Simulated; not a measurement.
YSn3 on several prototypes, a ranking of structure types by relaxed energy

Computed with an electronic-structure code, Python API.

Typed at the interpreter:
```pycon
>>> import csv
>>> import warnings
>>> import dft as az
>>> import numpy as np
>>> import spglib
>>> def fe3al(a_site, b_site, a):
...     return (
...         az.Lattice.fcc(a)
...         .space_group(225)
...         .atom(a_site, [0, 0, 0])
...         .atom(b_site, [0.5, 0.5, 0.5])
...         .atom(b_site, [0.25, 0.25, 0.25])
...         .primitive()
...     )
...
>>> def reo3(a_site, b_site, a):
...     return (
...         az.Lattice.cubic(a)
...         .space_group(221)
...         .atom(a_site, [0, 0, 0])
...         .atom(b_site, [0.5, 0, 0])
...     )
...
>>> def cu3au(a_site, b_site, a):
...     return (
...         az.Lattice.cubic(a)
...         .space_group(221)
...         .atom(a_site, [0, 0, 0])
...         .atom(b_site, [0, 0.5, 0.5])
...     )
...
>>> def run_phase(name, crystal):
...     calc = (
...         crystal.calculation()
...         .basis(19 * az.Ha)
...         .functional("LDA")
...         .kpoints(spacing=0.3)
...         .occupations("fermi_dirac", width=0.1)
...         .stress()
...         .band_table()
...     )
...     calc = calc.relax(force_tolerance=0.03, cell=True)
...     return calc.run()
...
>>> def relaxed_twice(name, crystal):
...     # the second pass draws mesh and plane waves anew for the relaxed cell
...     first = run_phase(name, crystal)
...     again = az.Crystal(lattice=az.Lattice.of(first.lattice.cell_ang))
...     for site in first.report["lattice"]["sites"]:
...         again = again.atom(site["symbol"], site["position_frac"])
...     return run_phase(name, again)
...
>>> def pressure_gpa(outcome):
...     return float(np.trace(outcome.report["stress_gpa"]) / 3)
...
>>> def space_group(outcome):
...     sites = outcome.report["lattice"]["sites"]
...     kinds = sorted({site["symbol"] for site in sites})
...     cell = (outcome.lattice.cell_ang, [site["position_frac"] for site in sites], [kinds.index(site["symbol"]) for site in sites])
...     return spglib.get_spacegroup(cell, symprec=0.01)
...
>>> # starting lattice constants are rough guesses; the relaxation finds the rest
>>> warnings.simplefilter("ignore", az.DeckWarning)
>>> phases = {}
>>> phases["Fe3Al"] = fe3al("Y", "Sn", 7.41)
>>> phases["ReO3"] = reo3("Y", "Sn", 5.09)
>>> phases["Cu3Au"] = cu3au("Y", "Sn", 4.67)
>>> done = {}
>>> for name, crystal in phases.items():
...     try:
...         done[name] = relaxed_twice(name, crystal)
...     except az.NonConvergedError as error:
...         print(name, "did not converge:", str(error)[:120])
...

>>> energy = {name: o.report["energy_sigma0_ev"] / len(o.lattice.sites) for name, o in done.items()}
>>> lowest = min(energy.values())
>>> rows = [(name, len(o.lattice.sites), 1000 * (energy[name] - lowest), pressure_gpa(o), space_group(o)) for name, o in done.items()]
>>> rows.sort(key=lambda row: row[2])
>>> with open("prototypes.csv", "w", newline="") as handle:
...     writer = csv.writer(handle)
...     writer.writerow(["phase", "atoms", "dE (meV/atom)", "P (GPa)", "space group"])
...     writer.writerows([round(v, 4) if isinstance(v, float) else v for v in row] for row in rows)
...
47
>>> print(open("prototypes.csv").read())
phase,atoms,dE (meV/atom),P (GPa),space group
Cu3Au,4,0.0,-0.0038,Pm-3m (221)
Fe3Al,4,271.812,-0.0198,Fm-3m (225)
ReO3,4,1228.5238,0.0265,Pm-3m (221)
```

What to keep in mind:
- For the metals among these phases the mesh is modest: differences between phases can be off by up to 40 meV an atom.
- Pressure is positive in compression.
- The cells are built on prototypes, so most aren't the phase found in nature. Rows bear the name of their start, and a relaxation keeps or raises the symmetry. Differences under about 40 meV an atom lie within the error of mesh and functional.
- Hardware and time: 62 s on 1 thread of Arm Neoverse V2, on a shared host, peak memory 0.54 GiB.

(Lines on the test bed's own set-up are left out of the output.)
